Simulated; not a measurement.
The calculation used DFT PBE, scalar-relativistic, plane waves, PAW. Settings: cutoff 420 eV, Γ-centred meshes spaced at most about 0.3 Å⁻¹, and about 0.25 Å⁻¹ or finer for metals (2π included), Gaussian smearing. No spin polarisation.

Each guess is relaxed in cell and atoms at zero pressure, on a coarse mesh first where it starts far from rest and then on a converged one. The steps can't lower the symmetry of the start, but it can rise. Energies are static (0 K, no zero-point motion).

Two unrelaxed guesses for Te4O:

A.

```
CELL_PARAMETERS angstrom
5.43812 0.00000 0.00000
0.00000 5.43812 0.00000
0.00000 0.00000 5.43812
ATOMIC_POSITIONS crystal
Te 0.25000 0.25000 0.25000
Te 0.75000 0.75000 0.25000
Te 0.25000 0.75000 0.75000
Te 0.75000 0.25000 0.75000
O 0.00000 0.00000 0.00000
```

B.

```
CELL_PARAMETERS angstrom
-3.33622 3.33622 3.33622
3.33622 -3.33622 3.33622
3.33622 3.33622 -3.33622
ATOMIC_POSITIONS crystal
Te 0.00000 0.00000 0.50000
Te 0.50000 0.00000 0.00000
Te 0.00000 0.50000 0.00000
Te 0.50000 0.50000 0.50000
O 0.00000 0.00000 0.00000
```

Question: Which guess leads to the lower structure, and by how much?

Answer: A ends lower, by 18 meV/atom. A: P-43m at 32.2 Å³/atom → P-43m at 24.7 Å³/atom; B: Im-3m at 29.7 Å³/atom → Im-3m at 25.6 Å³/atom. Counting Te atoms around O (those within 1.25 times the shortest such distance or 1.15 times the sum of covalent radii; the shortest distance is added where it is long for a bond), the end of A has O 4 and the end of B has O 8 from 2.7 Å. End of A. Conventional cell: a = 4.982 Å. Te has 1 O at 2.37 Å; around O lie 4 Te at 2.37 Å. End of B. Conventional cell: a = 6.351 Å. Around Te lie 2 O at 2.75 Å and 6 Te at 3.18 Å; O has 8 Te at 2.75 Å.

Ends held by symmetry can be saddle points. Neither end is the lowest form computed: that has space group P4/mmm (No. 123) and lies 250 meV/atom below the better end. Even the lowest of the cells shown lies +0.15 eV/atom against the elements. The k mesh leaves some 4 meV/atom of noise in the energy of each metallic cell. Spin–orbit coupling, which can matter for Te, is left out. Some structure types and database cells were kept out of the candidates from the start, so a known form may be missing.
